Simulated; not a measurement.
Elements on the sites of an ideal zinc blende lattice, at a guessed lattice constant:

```yaml
crystal:
  lattice:
    - [2.11888, 2.11888, 4.23775]
    - [-2.11888, -2.11888, 4.23775]
    - [6.35663, -4.23775, 2.11888]
  atoms:
    - { symbol: B, position: [0.60000, 0.00000, 0.80000] }
    - { symbol: B, position: [0.80000, 0.00000, 0.40000] }
    - { symbol: B, position: [0.70000, 0.50000, 0.60000] }
    - { symbol: N, position: [0.57500, 0.87500, 0.60000] }
    - { symbol: N, position: [0.47500, 0.37500, 0.80000] }
    - { symbol: N, position: [0.97500, 0.87500, 0.80000] }
    - { symbol: N, position: [0.37500, 0.87500, 0.00000] }
    - { symbol: N, position: [0.77500, 0.87500, 0.20000] }
    - { symbol: N, position: [0.67500, 0.37500, 0.40000] }
    - { symbol: N, position: [0.17500, 0.87500, 0.40000] }
    - { symbol: N, position: [0.07500, 0.37500, 0.60000] }
    - { symbol: N, position: [0.87500, 0.37500, 0.00000] }
    - { symbol: N, position: [0.27500, 0.37500, 0.20000] }
    - { symbol: Al, position: [0.30000, 0.50000, 0.40000] }
    - { symbol: Ga, position: [0.20000, 0.00000, 0.60000] }
    - { symbol: Ga, position: [0.00000, 0.00000, 0.00000] }
    - { symbol: Ga, position: [0.40000, 0.00000, 0.20000] }
    - { symbol: Ga, position: [0.50000, 0.50000, 0.00000] }
    - { symbol: Ga, position: [0.90000, 0.50000, 0.20000] }
    - { symbol: In, position: [0.10000, 0.50000, 0.80000] }
```

Cell and atoms were relaxed without symmetry on coarser meshes and computed once more. All numbers below come from DFT PBE, scalar-relativistic, plane waves, PAW.

Cutoff 420 eV; k points 5×4×3 on the computed 20-atom cell (Γ-centred); Gaussian smearing, width 0.02 eV; no spin polarisation.

The relaxation ran on 3×3×2 (shifted) and then 4×3×3 k points with a smearing of 0.1 eV, from sites shaken by 0.02 Å.

Question: What does the relaxation give?

Answer: A volume of 10.46 Å³/atom and a gap on the mesh of 1.73 eV. It lies 0.48 eV/atom below the elements' standard states (static lattices, no corrections for gases). The atoms leave their sites by 0.30 Å (root mean square) and 0.59 Å at most, and the cell stretches by up to 5.6 % at fixed volume.

```
CELL_PARAMETERS angstrom
2.13859 2.11760 4.30048
-2.35683 -2.36387 4.53270
6.36139 -4.21589 2.16778
ATOMIC_POSITIONS crystal
B 0.62513 0.00430 0.77867
B 0.81832 0.92222 0.41903
B 0.72545 0.39113 0.59356
N 0.60678 0.93375 0.59544
N 0.54167 0.32048 0.77391
N 0.93415 0.90908 0.79965
N 0.41595 0.89365 0.95720
N 0.76976 0.89209 0.24093
N 0.62226 0.43897 0.44532
N 0.13378 0.87083 0.39507
N 0.02741 0.36657 0.57456
N 0.86551 0.37665 0.02357
N 0.28135 0.38169 0.19395
Al 0.28401 0.50702 0.39998
Ga 0.21745 0.99995 0.59121
Ga 0.99595 0.01418 0.00844
Ga 0.39703 0.01190 0.19327
Ga 0.51171 0.50894 0.97987
Ga 0.87952 0.51365 0.22859
In 0.10865 0.50635 0.78558
```

The gap is read on a mesh, which can miss the band edges, so it can be too wide.

Cost: 2 runs of about 8.9 core-minutes in all (earlier runs that led there not counted), on Arm Neoverse V2 (shared hosts).